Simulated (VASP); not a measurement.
# SrO: self-consistent run

SrO, Fm-3m (no. 225), 2 atoms in the cell. PBE, spin-orbit coupling; PAW potentials Sr_sv, O (PBE set).

What the run is for: restart; Start: from scratch.

## Input

INCAR:
```
GGA = PE ; LSORBIT = T
MAGMOM = 0 0 0 0 0 0 ; LORBIT = 11
ISMEAR = 0 ; SIGMA = 0.03
LWAVE = F ; LCHARG = F
ISIF = 2 ; PREC = Accurate
LASPH = T ; LREAL = F
ALGO = Normal ; EDIFF = 1E-6
NELM = 200 ; GGA_COMPAT = F
ENCUT = 520 ; EFERMI = MIDGAP
```

KPOINTS:
```
k-points
0
Gamma
  8 8 8
```

POSCAR:
```
SrO
1.0
    0.0000000000      2.5663000000      2.5663000000
    2.5663000000      0.0000000000      2.5663000000
    2.5663000000      2.5663000000      0.0000000000
Sr O
1 1
Direct
    0.5000000000      0.5000000000      0.5000000000
    0.0000000000      0.0000000000      0.0000000000
```

Commands:
```
cat potpaw_PBE.64/Sr_sv/POTCAR potpaw_PBE.64/O/POTCAR > POTCAR
mpirun -np 1 vasp_ncl > vasp.out
```

## Result

- Pressure (GPa): 3.91
- Gap on the mesh (eV): 3.241
- Fermi level (eV): 3.330

Levels at the zone centre (eV from the valence top there):

| 1 | 2 | 3 | 4 | 5 | 6 |
|---|---|---|---|---|---|
| 0.000 | 0.000 | 0.000 | 0.000 | 4.000 | 4.000 |

VASP 6.6.1 took 42 s on 1 core (AMD EPYC 7R13 (Zen 3)), a shared host.
